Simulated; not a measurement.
Computed with an electronic-structure code, DFT PBE, scalar-relativistic, plane waves, PAW. All cells share a 420 eV cutoff and Γ-centred k meshes spaced at most about 0.3 Å⁻¹ (about 0.25 or finer for metals, 2π included). No spin polarisation.

Temperature and zero-point effects are left out.

Question: Order these relaxed structures of Ga3Mo by energy, lowest first, with the energy over the lowest of them.
A.

```
CELL_PARAMETERS angstrom
3.96697 0.00000 0.00000
0.00000 3.96697 0.00000
0.00000 0.00000 3.96697
ATOMIC_POSITIONS crystal
Ga 0.00000 0.50000 0.50000
Ga 0.50000 0.00000 0.50000
Ga 0.50000 0.50000 0.00000
Mo 0.00000 0.00000 0.00000
```

B.

```
CELL_PARAMETERS angstrom
0.00000 3.19624 3.19624
3.19624 0.00000 3.19624
3.19624 3.19624 0.00000
ATOMIC_POSITIONS crystal
Ga 0.50000 0.50000 0.50000
Ga 0.25000 0.25000 0.25000
Ga 0.75000 0.75000 0.75000
Mo 0.00000 0.00000 0.00000
```

C.

```
CELL_PARAMETERS angstrom
6.54729 0.00000 0.00000
0.00000 6.54729 0.00000
0.00000 0.00000 7.41685
ATOMIC_POSITIONS crystal
Ga 0.50000 0.00000 0.50000
Ga 0.00000 0.50000 0.50000
Ga 0.67046 0.32954 0.75123
Ga 0.67046 0.32954 0.24877
Ga 0.32954 0.67046 0.24877
Ga 0.32954 0.67046 0.75123
Ga 0.50000 0.00000 0.00000
Ga 0.00000 0.50000 0.00000
Ga 0.17046 0.17046 0.25122
Ga 0.17046 0.17046 0.74877
Ga 0.82954 0.82954 0.25122
Ga 0.82954 0.82954 0.74877
Mo 0.86496 0.13504 0.50000
Mo 0.13504 0.86496 0.50000
Mo 0.36495 0.36495 0.00000
Mo 0.63504 0.63504 0.00000
```

Answer: C (0 meV/atom), A (252 meV/atom), B (493 meV/atom). Forms: C P4_2/mnm; A Cu3Au (L1_2) type, Pm-3m; B BiF3 (D0_3) type, Fm-3m. Counting all near atoms (those within 1.25 times the shortest distance at each site; a plus sign parts nearer from farther groups; a slash parts the counts of unlike sites): C has Ga 3+5/2+8, Mo 9; A has Ga 12, Mo 12; B has Ga 8+6, Mo 8+6. All come from invented guesses.

Cells relaxed within their symmetry can be saddle points. Some types were kept out of the candidates beforehand, so the set may lack a known form.
